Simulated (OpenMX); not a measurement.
Set up this calculation in OpenMX 3.8.5, as the native input.

- Task: density of states
- Functional: LDA-PW92
- Potentials or basis: OpenMX 2013 LDA set, Au7.0-s3p2d2, Cl7.0-s2p2d1, grid cutoff 400 Ry
- k mesh: 5 × 5 × 5
- Occupations: fermi-dirac, width 0.05 eV
- Spin: non-collinear spin, zero start, spin-orbit coupling
- Starting moments: [[0.0, 0.0, 0.0], [0.0, 0.0, 0.0], [0.0, 0.0, 0.0], [0.0, 0.0, 0.0]] μB
- Hubbard terms: Au U = 4 eV
- Hubbard projector: dual
- Start of the occupations: no orbital polarisation
- Hubbard shell: Au d
- Mixing scheme: rmm-diis
- SCF threshold: 1e-07 Ha
- Solver: band
- Max SCF cycles: 120
- k mesh for the DOS: 6 × 6 × 6

Crystal: AuCl3.

```
Au Cl
1.0
     5.35523    0.00000    0.00000
     0.00000    5.35523    0.00000
     0.00000    0.00000    5.35523
Au Cl
1 3
Direct
  0.00000 0.00000 0.00000
  0.50000 0.00000 0.00000
  0.00000 0.00000 0.50000
  0.00000 0.50000 0.00000
```

The cell comes from a database or a generator and needn't be the stable form of this composition.

One way to write it, as run:

AuCl3.dat

```
System.CurrrentDirectory             ./
System.Name                          AuCl3
DATA.PATH                            ./DFT_DATA13
level.of.stdout                      1
level.of.fileout                     0
Species.Number                       2
<Definition.of.Atomic.Species
  Au  Au7.0-s3p2d2           Au_CA13
  Cl  Cl7.0-s2p2d1           Cl_CA13
Definition.of.Atomic.Species>

<Hubbard.U.values
  Au  1s 0.0 2s 0.0 3s 0.0 1p 0.0 2p 0.0 1d 4.0 2d 0.0
  Cl  1s 0.0 2s 0.0 1p 0.0 2p 0.0 1d 0.0
Hubbard.U.values>

Atoms.Number                         4
Atoms.SpeciesAndCoordinates.Unit     AU
<Atoms.SpeciesAndCoordinates
    1  Au    0.0000000000    0.0000000000    0.0000000000   8.500  8.500     0.00    0.00    0.00    0.00  0  off
    2  Cl    5.0599616723    0.0000000000    0.0000000000   3.500  3.500     0.00    0.00    0.00    0.00  0  off
    3  Cl    0.0000000000    0.0000000000    5.0599616723   3.500  3.500     0.00    0.00    0.00    0.00  0  off
    4  Cl    0.0000000000    5.0599616723    0.0000000000   3.500  3.500     0.00    0.00    0.00    0.00  0  off
Atoms.SpeciesAndCoordinates>

Atoms.UnitVectors.Unit               AU
<Atoms.UnitVectors
    10.1199233445    0.0000000000    0.0000000000
     0.0000000000   10.1199233445    0.0000000000
     0.0000000000    0.0000000000   10.1199233445
Atoms.UnitVectors>

scf.XcType                           LSDA-PW
scf.SpinPolarization                 nc
scf.SpinOrbit.Coupling               on
scf.Hubbard.U                        on
scf.Hubbard.Occupation               dual
scf.ElectronicTemperature            580.226
scf.energycutoff                     400.0
scf.maxIter                          120
scf.EigenvalueSolver                 band
scf.Kgrid                            5 5 5
scf.Mixing.Type                      rmm-diis
scf.Init.Mixing.Weight               0.05
scf.Min.Mixing.Weight                0.001
scf.Max.Mixing.Weight                0.3
scf.Mixing.History                   8
scf.Mixing.StartPulay                20
scf.criterion                        1.0e-7
MD.Type                              nomd
Dos.fileout                          on
Dos.Erange                           -25.0 15.0
Dos.Kgrid                            6 6 6
```

dos.in

```
1
1
```

pdos.in

```
1
2
1 2 3 4
```

Potentials or basis: OpenMX 2013 LDA set, Au7.0-s3p2d2, Cl7.0-s2p2d1, grid cutoff 400 Ry.

Launch:

```bash
$ openmx AuCl3.dat -nt 1 > AuCl3.std
$ DosMain AuCl3.Dos.val AuCl3.Dos.vec < dos.in
$ DosMain AuCl3.Dos.val AuCl3.Dos.vec < pdos.in
```

It gave:

| Quantity | Value |
| --- | --- |
| Band gap on the k mesh | none (metal or under the smearing width) |
| Net moment | 0.00 μB per cell |
| Mulliken charges | Au +0.26; Cl -0.09 e |

Caveat: Mulliken charges move with the basis; U acts on the first radial function of the shell alone, so its value doesn't carry over to other programs; total energies with and without spin-orbit coupling shouldn't be compared in this program; the basis of atomic orbitals isn't converged, which shifts pressures, moduli and gaps.

Wall time 4.1 min on 1 thread of Arm Neoverse V2, on a shared host, peak memory 0.92 GiB.
